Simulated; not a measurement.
# BiSBr: a short molecular-dynamics run

What does BiSBr do over 30 steps of 1 fs under a Langevin thermostat and barostat at 2000 K and 10 GPa? The cell is a randomly packed cell of 12 atoms, taken as it stands, without a relaxation.

Method: DFT PBE, plane waves, PAW, scalar-relativistic, no spin polarisation.

**1. Starting point**

The cell holds 12 atoms (Bi4Br4S4): a = 7.685 Å, b = 6.770 Å, c = 6.822 Å, α = 95.45°, β = 91.40°, γ = 81.33°.

As a file:

```
Bi S Br
1.0
     7.65303    0.35491   -0.60256
     0.67428    6.71870   -0.48773
     0.37823   -0.19647    6.80865
Bi S Br
4 4 4
Direct
  0.67795 0.76511 0.72375
  0.73722 0.09853 0.39171
  0.12223 0.93217 0.13972
  0.99400 0.37288 0.67989
  0.52764 0.80209 0.14726
  0.79004 0.47146 0.07522
  0.45149 0.52449 0.40301
  0.51880 0.24133 0.03193
  0.33306 0.06588 0.70568
  0.16337 0.40293 0.15639
  0.06119 0.80821 0.57517
  0.33503 0.57433 0.82731
```

**2. Dynamics**

input.yaml reads:

```yaml
crystal:
  lattice:
    - [7.653026, 0.354908, -0.602559]
    - [0.674282, 6.718695, -0.487726]
    - [0.378229, -0.196469, 6.808655]
  atoms:
    - { symbol: Bi, position: [0.677945, 0.765114, 0.723753] }
    - { symbol: Bi, position: [0.737218, 0.098533, 0.391713] }
    - { symbol: Bi, position: [0.122235, 0.932171, 0.139725] }
    - { symbol: Bi, position: [0.994, 0.372876, 0.679893] }
    - { symbol: S, position: [0.527639, 0.802094, 0.147256] }
    - { symbol: S, position: [0.790041, 0.471463, 0.075216] }
    - { symbol: S, position: [0.451491, 0.524494, 0.403012] }
    - { symbol: S, position: [0.518795, 0.241333, 0.031934] }
    - { symbol: Br, position: [0.333065, 0.065884, 0.705682] }
    - { symbol: Br, position: [0.16337, 0.402929, 0.156389] }
    - { symbol: Br, position: [0.061193, 0.808214, 0.575165] }
    - { symbol: Br, position: [0.335034, 0.574329, 0.827309] }
kpoints:
  mp_grid: { grid: [2, 2, 2] }
magnetization:
  spin_polarized: false
scf:
  occupations: { method: gaussian, width: 0.1 }
hamiltonian:
  pseudopotentials: { kind: paw }
  xc: pbe
basis:
  ecutwfc: 420
md:
  timestep: 1.0
  n_steps: 30
  ensemble: npt_langevin
  temperature: 2000.0
  initial_velocities: maxwell_boltzmann
  seed: 300842
  pressure: 10.0
```

Launch:

```bash
dft run input.yaml --threads 2 --pin off --max-ram 2560MiB --backend cpu --events-out ev --progress --plain --runs-dir out
```

Output:

```text
Warning: md: disabling space-group detection — thermal motion breaks the input geometry's symmetry, so no spatial operation reduces the k-mesh or symmetrises the density; time reversal is kept, so that k and −k are solved as one point where they differ and the mesh holds both, and exact exchange and, on two spinor components, a DFT+U term hold to it where the run has them: on two components no moment then forms, and a state that bears one, which a typed moment (crystal.atoms[].spin; refused beside efield: under a hybrid functional) reaches, can lie lower, under hf by electronvolts; crystal.symmetry.detect: false (a key that needs symmetry detection or time reversal refuses this as the deck is read) with time_reversal: false beside it drops time reversal too
Warning: RAYON_NUM_THREADS=2 ignored (pool sized by the plan → 2); use --threads N
Engine: dft, aarch64-unknown-linux-gnu
Pseudopotentials: kind: paw
Pseudopotential: Bi, paw, valence charge 15, recommended cutoff 420 eV (normal), Bi.paw
Pseudopotential: S, paw, valence charge 6, recommended cutoff 420 eV (normal), S.paw
Pseudopotential: Br, paw, valence charge 7, recommended cutoff 420 eV (normal), Br.paw
Functional definition: PBE
  parameter kappa = 0.804
  parameter beta = 0.06672455060314922
  exchange = pbe_x(kappa = kappa, mu = beta*pi^2/3)
  correlation = pbe_c(beta = beta)
Crystal: 12 atoms, lattice volume = 349.273 Å³
Basis set: ecut = 420 eV (smoothed over ±3.0 %; plane waves to 437.0 eV, density to 1747.9 eV), 7251 PW (Γ), exchange–correlation on 108×96×96 points (8 copies of the dense FFT grid, shifted against one another)
Bands: 68, of which v1, the nominal top of the filled ones, is band 56 counted from 1 (55 counted from 0)
Symmetry: 1 space group operations
k-points: 8
Non-local potential: Bi, projectors of the file, l = 0: 2, l = 1: 2, l = 2: 2, l = 3: 2
Non-local potential: S, projectors of the file, l = 0: 2, l = 1: 2, l = 2: 2
Non-local potential: Br, projectors of the file, l = 0: 2, l = 1: 2, l = 2: 2
PAW form: soft (Blöchl's): semilocal exchange-correlation on the pseudo side does not see the compensation charge
PAW one-centre angular grid: Bi, 590 points (default); XC on 64 Gauss nodes
PAW one-centre angular grid: S, 110 points (default); XC on 64 Gauss nodes
PAW one-centre angular grid: Br, 110 points (default); XC on 64 Gauss nodes
Initial density: superposition of atomic densities (neutral atoms: chi_scale 0, normalization atom), corrected by the library's trained network
Initial wavefunctions: pseudopotential atomic-orbital guess
Functional: x = pbe(κ = 0.804, μ = 0.2195149727645171), c = pbe(β = 0.06672455060314922)
SCF iter   1: F=—  HF=-64322.257383 eV  |F-HF|=—  |Δ(HF+E_count)|=         —  Δρ=3.80e-3  dr2=1.06e-1  ethr=1.77e-3  ⟨swp⟩=8.1  Hψ=2211  notcnv=0
preconditioner: auto → Kerker (q_TF=auto, 2.257 Å⁻¹)  [metal: Δε(μ)=0.020 eV  Ē_g=7.428 eV  σ=0.100 eV  W_gap=0.11  n_scr=72 (ndim 8)  ℏωp=16.9 eV  f_vac=0.008  D(μ)=10.04/eV (n_scr^D=74)]
SCF iter   2: F=—  HF=-64322.242431 eV  |F-HF|=—  |Δ(HF+E_count)|=   1.50e-2  Δρ=2.13e-3  dr2=3.80e-2  ethr=9.47e-5  ⟨swp⟩=1.6  Hψ=684  notcnv=0
SCF iter   3: F=—  HF=-64322.237906 eV  |F-HF|=—  |Δ(HF+E_count)|=   4.53e-3  Δρ=4.60e-4  dr2=1.31e-3  ethr=3.40e-5  ⟨swp⟩=2.5  Hψ=743  notcnv=0
SCF iter   4: F=—  HF=-64322.237838 eV  |F-HF|=—  |Δ(HF+E_count)|=   6.74e-5  Δρ=1.74e-4  dr2=3.26e-4  ethr=1.17e-6  ⟨swp⟩=2.5  Hψ=916  notcnv=0
SCF iter   5: F=—  HF=-64322.237849 eV  |F-HF|=—  |Δ(HF+E_count)|=   1.11e-5  Δρ=6.54e-5  dr2=3.85e-5  ethr=2.91e-7  ⟨swp⟩=2.1  Hψ=652  notcnv=0
SCF iter   6: F=—  HF=-64322.237624 eV  |F-HF|=—  |Δ(HF+E_count)|=   2.25e-4  Δρ=2.07e-5  dr2=4.65e-6  ethr=3.44e-8  ⟨swp⟩=2.0  Hψ=719  notcnv=0
SCF iter   7: F=—  HF=-64322.237915 eV  |F-HF|=—  |Δ(HF+E_count)|=   2.91e-4  Δρ=6.88e-6  dr2=5.44e-7  ethr=4.15e-9  ⟨swp⟩=2.0  Hψ=729  notcnv=0
SCF iter   8: F=—  HF=-64322.237915 eV  |F-HF|=—  |Δ(HF+E_count)|=   1.68e-7  Δρ=2.62e-6  dr2=8.36e-8  ethr=4.86e-10  ⟨swp⟩=2.0  Hψ=778  notcnv=0
SCF iter   9: F=—  HF=-64322.237915 eV  |F-HF|=—  |Δ(HF+E_count)|=   2.43e-8  Δρ=1.01e-6  dr2=1.27e-8  ethr=7.46e-11  ⟨swp⟩=2.0  Hψ=746  notcnv=0
SCF iter  10: F=-64322.237915 eV  HF=-64322.237915 eV  |F-HF|=5.53e-10  |Δ(HF+E_count)|=   2.07e-9  Δρ=3.79e-7  dr2=2.01e-9  ethr=1.07e-11  ⟨swp⟩=5.0  Hψ=1912  notcnv=0
SCF 1 converged in 10 iterations: F = -64322.237915 eV  dr2 = 2.01e-9
md step     0: t =     0.00 fs  T =  1833.3 K  F+E_penalty+E_count = -64322.23791546 eV  E_kin = 2.843720 eV  conserved = -64298.60354704 eV  P_inst = -1.3519 GPa  V = 349.2727 Å³  selection 1  (10 SCF iters)
Crystal: 12 atoms, lattice volume = 349.254 Å³
Initial density: handed on by an earlier stage of this run
Initial wavefunctions: those handed on with the density
iter 1 solved again at ethr=1.64e-6 eV; its pass at ethr=3.10e-3 eV (dr2=1.83e-3 eV) is discarded
SCF iter   1: F=—  HF=-64322.263709 eV  |F-HF|=—  |Δ(HF+E_count)|=         —  Δρ=6.42e-4  dr2=1.79e-3  ethr=1.64e-6  ⟨swp⟩=2.6  Hψ=2941  notcnv=0
preconditioner: auto → Kerker (q_TF=auto, 2.257 Å⁻¹)  [metal: Δε(μ)=0.025 eV  Ē_g=7.422 eV  σ=0.100 eV  W_gap=0.14  n_scr=72 (ndim 8)  ℏωp=16.9 eV  f_vac=0.008  D(μ)=10.37/eV (n_scr^D=78)]
SCF iter   2: F=—  HF=-64322.263492 eV  |F-HF|=—  |Δ(HF+E_count)|=   2.17e-4  Δρ=3.48e-4  dr2=6.28e-4  ethr=1.60e-6  ⟨swp⟩=1.0  Hψ=544  notcnv=0
SCF iter   3: F=—  HF=-64322.263398 eV  |F-HF|=—  |Δ(HF+E_count)|=   9.44e-5  Δρ=6.26e-5  dr2=2.99e-5  ethr=5.61e-7  ⟨swp⟩=2.5  Hψ=899  notcnv=0
SCF iter   4: F=—  HF=-64322.263164 eV  |F-HF|=—  |Δ(HF+E_count)|=   2.34e-4  Δρ=1.96e-5  dr2=4.42e-6  ethr=2.67e-8  ⟨swp⟩=3.0  Hψ=1002  notcnv=0
SCF iter   5: F=—  HF=-64322.263464 eV  |F-HF|=—  |Δ(HF+E_count)|=   3.00e-4  Δρ=7.36e-6  dr2=6.59e-7  ethr=3.95e-9  ⟨swp⟩=2.8  Hψ=770  notcnv=0
SCF iter   6: F=—  HF=-64322.263464 eV  |F-HF|=—  |Δ(HF+E_count)|=   7.65e-8  Δρ=2.62e-6  dr2=8.19e-8  ethr=5.89e-10  ⟨swp⟩=2.0  Hψ=702  notcnv=0
SCF iter   7: F=-64322.263464 eV  HF=-64322.263464 eV  |F-HF|=3.93e-10  |Δ(HF+E_count)|=   1.87e-8  Δρ=9.43e-7  dr2=1.02e-8  ethr=1.07e-11  ⟨swp⟩=5.2  Hψ=2089  notcnv=0
SCF 2 converged in 7 iterations: F = -64322.263464 eV  dr2 = 1.02e-8
md step     1: t =     1.00 fs  T =  1891.4 K  F+E_penalty+E_count = -64322.26346406 eV  E_kin = 2.933825 eV  conserved = -64298.60351310 eV  P_inst = -1.3326 GPa  V = 349.2542 Å³  selection 1  (7 SCF iters)
Crystal: 12 atoms, lattice volume = 349.074 Å³
Basis set: ecut = 420 eV (smoothed over ±3.0 %; plane waves to 437.0 eV, density to 1747.9 eV), 7249 PW (Γ), exchange–correlation on 108×96×96 points (8 copies of the dense FFT grid, shifted against one another)
iter 1 solved again at ethr=1.88e-6 eV; its pass at ethr=3.10e-3 eV (dr2=2.11e-3 eV) is discarded
SCF iter   1: F=—  HF=-64322.297952 eV  |F-HF|=—  |Δ(HF+E_count)|=         —  Δρ=6.84e-4  dr2=2.09e-3  ethr=1.88e-6  ⟨swp⟩=2.4  Hψ=2929  notcnv=0
preconditioner: auto → Kerker (q_TF=auto, 2.257 Å⁻¹)  [metal: Δε(μ)=0.024 eV  Ē_g=7.423 eV  σ=0.100 eV  W_gap=0.13  n_scr=72 (ndim 8)  ℏωp=16.9 eV  f_vac=0.008  D(μ)=10.58/eV (n_scr^D=78)]
SCF iter   2: F=—  HF=-64322.297718 eV  |F-HF|=—  |Δ(HF+E_count)|=   2.34e-4  Δρ=3.69e-4  dr2=6.90e-4  ethr=1.87e-6  ⟨swp⟩=1.0  Hψ=544  notcnv=0
SCF iter   3: F=—  HF=-64322.297616 eV  |F-HF|=—  |Δ(HF+E_count)|=   1.02e-4  Δρ=6.46e-5  dr2=2.96e-5  ethr=6.16e-7  ⟨swp⟩=2.2  Hψ=829  notcnv=0
SCF iter   4: F=—  HF=-64322.297457 eV  |F-HF|=—  |Δ(HF+E_count)|=   1.59e-4  Δρ=1.98e-5  dr2=4.55e-6  ethr=2.64e-8  ⟨swp⟩=2.9  Hψ=1001  notcnv=0
SCF iter   5: F=—  HF=-64322.297745 eV  |F-HF|=—  |Δ(HF+E_count)|=   2.88e-4  Δρ=7.52e-6  dr2=7.88e-7  ethr=4.06e-9  ⟨swp⟩=2.6  Hψ=999  notcnv=0
SCF iter   6: F=—  HF=-64322.297746 eV  |F-HF|=—  |Δ(HF+E_count)|=   7.38e-8  Δρ=2.82e-6  dr2=1.01e-7  ethr=7.03e-10  ⟨swp⟩=2.0  Hψ=695  notcnv=0
SCF iter   7: F=—  HF=-64322.297746 eV  |F-HF|=—  |Δ(HF+E_count)|=   1.87e-8  Δρ=1.08e-6  dr2=1.24e-8  ethr=9.05e-11  ⟨swp⟩=2.0  Hψ=772  notcnv=0
SCF iter   8: F=-64322.297746 eV  HF=-64322.297746 eV  |F-HF|=2.18e-11  |Δ(HF+E_count)|=   4.44e-9  Δρ=4.60e-7  dr2=1.83e-9  ethr=1.07e-11  ⟨swp⟩=4.0  Hψ=1756  notcnv=0
SCF 3 converged in 8 iterations: F = -64322.297746 eV  dr2 = 1.83e-9
md step     2: t =     2.00 fs  T =  1936.2 K  F+E_penalty+E_count = -64322.29774553 eV  E_kin = 3.003225 eV  conserved = -64298.60347934 eV  P_inst = -1.3013 GPa  V = 349.0737 Å³  selection 1  (8 SCF iters)
```

**3. The log goes on**

The log, continued:

```text
[... from here on, the SCF cycles and remarks between the steps are left out ...]
md step     3: t =     3.00 fs  T =  2051.9 K  F+E_penalty+E_count = -64322.33812869 eV  E_kin = 3.182788 eV  conserved = -64298.60351577 eV  P_inst = -1.2045 GPa  V = 348.6259 Å³  selection 1  (7 SCF iters)
md step     4: t =     4.00 fs  T =  2034.1 K  F+E_penalty+E_count = -64322.38245730 eV  E_kin = 3.155139 eV  conserved = -64298.60351695 eV  P_inst = -1.1451 GPa  V = 347.9856 Å³  selection 1  (8 SCF iters)
md step     5: t =     5.00 fs  T =  2039.3 K  F+E_penalty+E_count = -64322.43145476 eV  E_kin = 3.163150 eV  conserved = -64298.60351247 eV  P_inst = -1.0599 GPa  V = 347.2470 Å³  selection 1  (5 SCF iters)
md step     6: t =     6.00 fs  T =  2096.2 K  F+E_penalty+E_count = -64322.48411218 eV  E_kin = 3.251493 eV  conserved = -64298.60351039 eV  P_inst = -0.9342 GPa  V = 346.3990 Å³  selection 1  (5 SCF iters)
md step     7: t =     7.00 fs  T =  2076.7 K  F+E_penalty+E_count = -64322.53899793 eV  E_kin = 3.221220 eV  conserved = -64298.60354285 eV  P_inst = -0.8247 GPa  V = 345.3972 Å³  selection 1  (6 SCF iters)
md step     8: t =     8.00 fs  T =  1864.2 K  F+E_penalty+E_count = -64322.59502088 eV  E_kin = 2.891526 eV  conserved = -64298.60358398 eV  P_inst = -0.7915 GPa  V = 344.2849 Å³  selection 1  (5 SCF iters)
md step     9: t =     9.00 fs  T =  2056.5 K  F+E_penalty+E_count = -64322.65256826 eV  E_kin = 3.189874 eV  conserved = -64298.60359603 eV  P_inst = -0.5501 GPa  V = 343.1188 Å³  selection 1  (5 SCF iters)
md step    10: t =    10.00 fs  T =  1945.8 K  F+E_penalty+E_count = -64322.71132327 eV  E_kin = 3.018178 eV  conserved = -64298.60366381 eV  P_inst = -0.4382 GPa  V = 341.8574 Å³  selection 1  (8 SCF iters)
md step    11: t =    11.00 fs  T =  1921.4 K  F+E_penalty+E_count = -64322.77156947 eV  E_kin = 2.980374 eV  conserved = -64298.60372590 eV  P_inst = -0.2630 GPa  V = 340.4547 Å³  selection 1  (5 SCF iters)
md step    12: t =    12.00 fs  T =  1925.4 K  F+E_penalty+E_count = -64322.83632061 eV  E_kin = 2.986597 eV  conserved = -64298.60379585 eV  P_inst = -0.0491 GPa  V = 338.9252 Å³  selection 1  (5 SCF iters)
md step    13: t =    13.00 fs  T =  1916.1 K  F+E_penalty+E_count = -64322.90400977 eV  E_kin = 2.972071 eV  conserved = -64298.60390463 eV  P_inst = 0.1846 GPa  V = 337.2789 Å³  selection 1  (5 SCF iters)
md step    14: t =    14.00 fs  T =  1916.1 K  F+E_penalty+E_count = -64322.97406103 eV  E_kin = 2.972159 eV  conserved = -64298.60390757 eV  P_inst = 0.4396 GPa  V = 335.5901 Å³  selection 1  (5 SCF iters)
md step    15: t =    15.00 fs  T =  2053.2 K  F+E_penalty+E_count = -64323.04792683 eV  E_kin = 3.184753 eV  conserved = -64298.60390418 eV  P_inst = 0.7766 GPa  V = 333.8971 Å³  selection 1  (6 SCF iters)
md step    16: t =    16.00 fs  T =  2182.6 K  F+E_penalty+E_count = -64323.12536629 eV  E_kin = 3.385548 eV  conserved = -64298.60402201 eV  P_inst = 1.1383 GPa  V = 332.1256 Å³  selection 1  (5 SCF iters)
md step    17: t =    17.00 fs  T =  2131.0 K  F+E_penalty+E_count = -64323.20263853 eV  E_kin = 3.305465 eV  conserved = -64298.60400936 eV  P_inst = 1.4350 GPa  V = 330.2931 Å³  selection 1  (5 SCF iters)
md step    18: t =    18.00 fs  T =  2287.0 K  F+E_penalty+E_count = -64323.27848475 eV  E_kin = 3.547436 eV  conserved = -64298.60416004 eV  P_inst = 1.8547 GPa  V = 328.4741 Å³  selection 1  (5 SCF iters)
md step    19: t =    19.00 fs  T =  2370.1 K  F+E_penalty+E_count = -64323.35083768 eV  E_kin = 3.676319 eV  conserved = -64298.60426789 eV  P_inst = 2.2642 GPa  V = 326.6400 Å³  selection 1  (5 SCF iters)
md step    20: t =    20.00 fs  T =  2315.7 K  F+E_penalty+E_count = -64323.41788564 eV  E_kin = 3.591998 eV  conserved = -64298.60443045 eV  P_inst = 2.6362 GPa  V = 324.7583 Å³  selection 1  (8 SCF iters)
md step    21: t =    21.00 fs  T =  2604.5 K  F+E_penalty+E_count = -64323.48162663 eV  E_kin = 4.039948 eV  conserved = -64298.60457258 eV  P_inst = 3.2194 GPa  V = 322.8457 Å³  selection 1  (6 SCF iters)
md step    22: t =    22.00 fs  T =  2447.3 K  F+E_penalty+E_count = -64323.54004851 eV  E_kin = 3.795991 eV  conserved = -64298.60471281 eV  P_inst = 3.6079 GPa  V = 320.8978 Å³  selection 1  (5 SCF iters)
md step    23: t =    23.00 fs  T =  2458.1 K  F+E_penalty+E_count = -64323.58888795 eV  E_kin = 3.812850 eV  conserved = -64298.60483493 eV  P_inst = 4.1237 GPa  V = 318.8617 Å³  selection 2  (11 SCF iters)
md step    24: t =    24.00 fs  T =  2580.1 K  F+E_penalty+E_count = -64323.62533648 eV  E_kin = 4.001994 eV  conserved = -64298.60509278 eV  P_inst = 4.7450 GPa  V = 316.7519 Å³  selection 2  (8 SCF iters)
md step    25: t =    25.00 fs  T =  2713.2 K  F+E_penalty+E_count = -64323.64714953 eV  E_kin = 4.208462 eV  conserved = -64298.60527922 eV  P_inst = 5.4218 GPa  V = 314.5988 Å³  selection 2  (6 SCF iters)
md step    26: t =    26.00 fs  T =  2765.3 K  F+E_penalty+E_count = -64323.65263079 eV  E_kin = 4.289291 eV  conserved = -64298.60543855 eV  P_inst = 6.1085 GPa  V = 312.4140 Å³  selection 2  (6 SCF iters)
md step    27: t =    27.00 fs  T =  2889.9 K  F+E_penalty+E_count = -64323.64098239 eV  E_kin = 4.482629 eV  conserved = -64298.60552879 eV  P_inst = 6.8722 GPa  V = 310.2712 Å³  selection 2  (6 SCF iters)
md step    28: t =    28.00 fs  T =  2941.6 K  F+E_penalty+E_count = -64323.61330460 eV  E_kin = 4.562792 eV  conserved = -64298.60567065 eV  P_inst = 7.6284 GPa  V = 308.1842 Å³  selection 2  (6 SCF iters)
md step    29: t =    29.00 fs  T =  2955.3 K  F+E_penalty+E_count = -64323.56633930 eV  E_kin = 4.584017 eV  conserved = -64298.60571048 eV  P_inst = 8.3960 GPa  V = 306.1505 Å³  selection 2  (6 SCF iters)
Crystal: 12 atoms, lattice volume = 304.152 Å³
Basis set: ecut = 420 eV (smoothed over ±3.0 %; plane waves to 437.0 eV, density to 1747.9 eV), 6317 PW (Γ), exchange–correlation on 108×90×96 points (8 copies of the dense FFT grid, shifted against one another)
iter 1 solved again at ethr=6.30e-6 eV; its pass at ethr=3.10e-3 eV (dr2=7.06e-3 eV) is discarded
SCF iter   1: F=—  HF=-64323.498749 eV  |F-HF|=—  |Δ(HF+E_count)|=         —  Δρ=1.03e-3  dr2=4.86e-3  ethr=6.30e-6  ⟨swp⟩=2.0  Hψ=2973  notcnv=0
preconditioner: auto → Kerker (q_TF=auto, 2.310 Å⁻¹)  [metal: Δε(μ)=0.010 eV  Ē_g=8.428 eV  σ=0.100 eV  W_gap=0.06  n_scr=66 (ndim 8)  ℏωp=18.1 eV  f_vac=0.005  D(μ)=6.71/eV (n_scr^D=38)]
SCF iter   2: F=—  HF=-64323.498132 eV  |F-HF|=—  |Δ(HF+E_count)|=   6.17e-4  Δρ=6.03e-4  dr2=1.98e-3  ethr=4.34e-6  ⟨swp⟩=1.0  Hψ=544  notcnv=0
SCF iter   3: F=—  HF=-64323.497789 eV  |F-HF|=—  |Δ(HF+E_count)|=   3.43e-4  Δρ=1.03e-4  dr2=5.72e-5  ethr=1.76e-6  ⟨swp⟩=2.1  Hψ=687  notcnv=0
SCF iter   4: F=—  HF=-64323.497834 eV  |F-HF|=—  |Δ(HF+E_count)|=   4.48e-5  Δρ=2.50e-5  dr2=5.28e-6  ethr=5.11e-8  ⟨swp⟩=2.2  Hψ=865  notcnv=0
SCF iter   5: F=—  HF=-64323.497638 eV  |F-HF|=—  |Δ(HF+E_count)|=   1.96e-4  Δρ=9.44e-6  dr2=8.36e-7  ethr=4.72e-9  ⟨swp⟩=2.0  Hψ=727  notcnv=0
SCF iter   6: F=—  HF=-64323.497638 eV  |F-HF|=—  |Δ(HF+E_count)|=   1.83e-7  Δρ=3.08e-6  dr2=8.35e-8  ethr=7.46e-10  ⟨swp⟩=2.0  Hψ=774  notcnv=0
SCF iter   7: F=-64323.497638 eV  HF=-64323.497638 eV  |F-HF|=1.84e-9  |Δ(HF+E_count)|=   1.66e-8  Δρ=9.71e-7  dr2=8.63e-9  ethr=1.07e-11  ⟨swp⟩=5.4  Hψ=2202  notcnv=0
SCF 31 converged in 7 iterations: F = -64323.497638 eV  dr2 = 8.63e-9
md step    30: t =    30.00 fs  T =  3057.7 K  F+E_penalty+E_count = -64323.49763777 eV  E_kin = 4.742882 eV  conserved = -64298.60601129 eV  P_inst = 9.2575 GPa  V = 304.1520 Å³  selection 2  (7 SCF iters)
Basis set: ecut = 420 eV, 5947 PW (Γ), exchange–correlation on 100×90×90 points (8 copies of the dense FFT grid, shifted against one another)
Initial wavefunctions: pseudopotential atomic-orbital guess (no wavefunctions were taken with the density)
iter 1 solved again at ethr=4.74e-7 eV; its pass at ethr=3.10e-3 eV (dr2=5.30e-4 eV) is discarded
SCF iter   1: F=—  HF=-64323.497802 eV  |F-HF|=—  |Δ(HF+E_count)|=         —  Δρ=2.68e-6  dr2=1.75e-8  ethr=4.74e-7  ⟨swp⟩=4.0  Hψ=4035  notcnv=0
eigensolver tolerance schedule: the retry pair's looser diagonalisation over-reported the residual by 30371.29 of it (diagonalisation noise at an unbounded share of the residual, at the tolerance the schedule requests for it); recorded, not acted on — ethr = c·dr2/N_el stays at c = 1.0e-1
preconditioner: auto → Kerker (q_TF=auto, 2.310 Å⁻¹)  [metal: Δε(μ)=0.014 eV  Ē_g=8.429 eV  σ=0.100 eV  W_gap=0.08  n_scr=66 (ndim 8)  ℏωp=18.1 eV  f_vac=0.005  D(μ)=6.76/eV (n_scr^D=38)]
SCF iter   2: F=—  HF=-64323.497666 eV  |F-HF|=—  |Δ(HF+E_count)|=   1.36e-4  Δρ=1.53e-6  dr2=8.20e-9  ethr=1.07e-11  ⟨swp⟩=4.0  Hψ=3241  notcnv=0
iter 3 did not close the SCF: its close was put off for the readings that it lacked (scf_convergence_deferred on its scf_iter line)
SCF iter   3: F=-64323.497666 eV  HF=-64323.497666 eV  |F-HF|=7.28e-12  |Δ(HF+E_count)|=   2.71e-9  Δρ=9.71e-7  dr2=4.58e-9  ethr=7.32e-12  ⟨swp⟩=1.0  Hψ=544  notcnv=0
iter 4 did not close the SCF: its close was put off for the readings that it lacked (scf_convergence_deferred on its scf_iter line)
SCF iter   4: F=-64323.497666 eV  HF=-64323.497666 eV  |F-HF|=1.02e-10  |Δ(HF+E_count)|=   1.84e-9  Δρ=4.66e-7  dr2=6.05e-10  ethr=4.09e-12  ⟨swp⟩=2.0  Hψ=737  notcnv=0
iter 5 did not close the SCF: its close was put off for the readings that it lacked (scf_convergence_deferred on its scf_iter line)
SCF iter   5: F=-64323.497666 eV  HF=-64323.497666 eV  |F-HF|=8.00e-11  |Δ(HF+E_count)|=  1.89e-10  Δρ=1.98e-7  dr2=1.16e-10  ethr=1.00e-12  ⟨swp⟩=1.0  Hψ=544  notcnv=0
SCF iter   6: F=-64323.497666 eV  HF=-64323.497666 eV  |F-HF|=2.18e-11  |Δ(HF+E_count)|=  2.91e-11  Δρ=6.24e-8  dr2=1.58e-11  ethr=1.00e-12  ⟨swp⟩=2.0  Hψ=1163  notcnv=0
SCF 32 converged in 6 iterations: F = -64323.497666 eV  dr2 = 1.58e-11
SCF converged after 6 iterations
Free energy (F): -64323.497666 eV
Harris-Foulkes:  -64323.497666 eV  (|F-HF|=2.18e-11)
Internal energy: -64323.463867 eV  (E = F + TS)
E sigma→0 (E₀):  -64323.480767 eV
Entropy (-TS):   -0.033799 eV (-2.817 meV/atom)
Fermi energy:    8.459778 eV
--- Per-component energies (eV) ---
  E_band       = -455.607452
  E_kinetic    = 2170.863411
  E_local      = -7710.557444  (includes V_loc(G=0)·N_el)
  E_nonlocal   = 2645.536457
  E_hartree    = 2495.288625
  E_xc         = -2050.557339
  E_vxc        = -1339.822089  (∫ρ·V_xc dr)
  E_paw        = -54041.334857  (= ΣΔE_a)
  E_vpaw       = -1212.203334  (= ΣTr[D̂ρ^β])
  E_aug_tail   = -0.001719  (compensation charges beyond the density's cutoff)
  E_ewald      = -7832.701001
  E_smearing   = -0.033799  (= −TS)
  E_closure    = 0.000000  (closes the sum)
  Σ components = -64323.497666   (vs F -64323.497666, Δ=0.00e0)
--- Forces (eV/Å), atoms counted from 1 ---
  atom   1  Bi    -0.89204058    -0.54391171     0.16774983
  atom   2  Bi     0.63863901     0.13750842     2.28281642
  atom   3  Bi    -0.48039109     0.19812777    -0.57511513
  atom   4  Bi     0.20502559     0.10106309     0.45326575
  atom   5  S      1.27305948     1.21957105     0.34760260
  atom   6  S      0.19514556    -0.33105901    -1.22123986
  atom   7  S      0.58716886     0.42805059     0.76652153
  atom   8  S     -0.88251956    -0.39418290    -2.14623194
  atom   9  Br     0.33829950     0.61433090    -0.24647487
  atom  10  Br    -0.22367676    -0.73573199     1.30219577
  atom  11  Br    -0.74838347    -0.59191138    -0.32407629
  atom  12  Br    -0.01032705    -0.10185686    -0.80701824
  max |Σ_I F_I| component: 4.44e-6 eV/Å
--- Stress (GPa, compression-positive) ---
        9.889503      -1.524300       2.971197
       -1.524300       5.414443      -0.913010
        2.971197      -0.913010       7.471132
  P = ⅓ Tr σ = 7.5917 GPa (75.917 kbar)
--- MD trajectory: 30 steps, t = 0.0 → 30.0 fs ---
  final state: T = 3057.7 K   F+E_penalty+E_count = -64323.49763777 eV   E_kin = 4.742882 eV
  conserved energy: peak-to-peak 1.233e-3 eV (1.028e-4 eV/atom) at the most on one of 2 selections of grids, which stood over 22.0 fs
  cell: V = 304.1520 Å³ at the end; means of 31 rows, the approach among them: V = 331.4865 Å³, P_inst = 1.8988 GPa
  mean static stress (GPa): xx 1.6017  yy 0.5164  zz 0.1504  yz -0.7439  xz 1.4478  xy -0.2065
  the result is of one more SCF, on plane waves selected at the last cell: its energy does not rank with the rows'
```

Wall time 2.5 min (2 threads of an Arm CPU, shared host); peak memory 0.84 GiB.

(Continued in part 2 of 2.)
